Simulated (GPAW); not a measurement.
## AgAu in GPAW: convergence with convergence criteria

Input of the first run (convergence criteria density=0.001 energy=0.01 eigenstates=0.0001); the others differ in this setting and in those tied to it:

run.py

```python
from ase.dft.bandgap import bandgap
from ase.io import read, write
from ase.units import GPa
from gpaw import GPAW, PW

atoms = read('POSCAR')

calc = GPAW(mode=PW(600),
            xc='PBE',
            kpts={'size': (9, 9, 9), 'gamma': True},
            occupations={'name': 'fermi-dirac', 'width': 0.05},
            nbands=27,
            convergence={'density': 0.001, 'energy': 0.01, 'eigenstates': 0.0001},
            maxiter=100,
            txt='gpaw.txt')
atoms.calc = calc
energy = atoms.get_potential_energy()
forces = atoms.get_forces()
stress = atoms.get_stress()
calc.write('gs.gpw')
write('result.traj', atoms)
print(f'Energy: {energy:.6f} eV')
print('Forces (eV/A):')
print(forces.round(4))
print('Stress (GPa):', (stress / GPa).round(3))
print('Fermi level:', round(calc.get_fermi_level(), 4), 'eV')
print(f'Gap: {bandgap(calc)[0]:.4f} eV, direct: {bandgap(calc, direct=True)[0]:.4f} eV')
```

The input POSCAR:

```
AgAu
1.0
    0.0000000000      2.5837771300      2.5837771300
    2.5837771300      0.0000000000      2.5837771300
    2.5837771300      2.5837771300      0.0000000000
Ag Au
1 1
Direct
    0.5000000000      0.5000000000      0.5000000000
    0.0000000000      0.0000000000      0.0000000000
```

Potentials or basis: GPAW PAW data sets (gpaw-data 1.2.1), pw.

Launch:

```bash
$ OMP_NUM_THREADS=1 python run.py
```

The cell was built by a generator and needn't be a form met in nature.

Hardware: 1 thread of Arm Neoverse V1, with other jobs on the host.

```csv
convergence criteria,"energy less the tightest run, at zero smearing (meV/atom)",SCF cycles,CPU time (s),peak memory (GiB)
density=0.001 energy=0.01 eigenstates=0.0001,0.00,7,20,0.16
default,0.00,9,26,0.16
density=1e-05 energy=1e-05,0.00,9,26,0.16
density=1e-05 forces=0.0001,0.00,10,27,0.16
density=1e-06 energy=1e-06 eigenstates=1e-10,0.00,11,31,0.16
```

Against the tightest run, the energy stays within 1 meV/atom from density=0.001 energy=0.01 eigenstates=0.0001 on. The tightest run that finished is the yardstick and may itself not be fully converged.

Caveat, for the tightest run too: with these Cu and Au data sets, volumes or pressures lay over 1.5 % or 2 GPa off other programs in two to four cells of ten; the pressure on the cell as given is tens of GPa. Spin-orbit coupling is left out, which matters for the levels of Au.
